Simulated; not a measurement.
The calculation used DFT PBE, scalar-relativistic, plane waves, PAW. All cells share a 420 eV cutoff and Γ-centred k meshes spaced at most about 0.3 Å⁻¹ (about 0.25 or finer for metals, 2π included). No spin polarisation.

Temperature and zero-point effects are left out.

Question: Order these relaxed structures of Ca5SnN by energy, lowest first, with the energy over the lowest of them.
A.

Space group Cm (No. 8). a = 12.533 Å, b = 4.992 Å, c = 8.233 Å, α = 90.00°, β = 119.98°, γ = 90.00°
| atom | site | symmetry | x | y | z |
| --- | --- | --- | --- | --- | --- |
| Ca | 2a | m | 0.1091 | 0.0000 | 0.2723 |
| Ca | 2a | m | 0.3861 | 0.0000 | 0.8573 |
| Ca | 2a | m | 0.7914 | 0.0000 | 0.5514 |
| Ca | 2a | m | 0.7442 | 0.0000 | 0.0552 |
| Ca | 2a | m | 0.9685 | 0.5000 | 0.5156 |
| Sn | 2a | m | 0.0827 | 0.0000 | 0.8382 |
| N | 2a | m | 0.7956 | 0.5000 | 0.5350 |

B.

Space group P4/m (No. 83). a = 6.875 Å, b = 6.875 Å, c = 4.703 Å, α = 90.00°, β = 90.00°, γ = 90.00°
```tsv
atom	site	symmetry	x	y	z
Ca	4j	m..	0.6972	0.2033	0.0000
Ca	1b	4/m..	0.0000	0.0000	0.5000
Sn	1d	4/m..	0.5000	0.5000	0.5000
N	1a	4/m..	0.0000	0.0000	0.0000
```

Answer: A (0 meV/atom), B (142 meV/atom). Counting Ca or Sn atoms around N (for each partner element, those within 1.25 times its shortest distance or 1.15 times the sum of covalent radii, where it is the nearest in units of that sum or under 1.3): A has N 5; B has N 6. Both come from invented guesses.

A magnetic state wasn't ruled out in cells without spin, among them Cm, P4/m. Cells relaxed within their symmetry can be saddle points. Some structure types and database cells were kept out of the candidates from the start, so a known form may be missing.
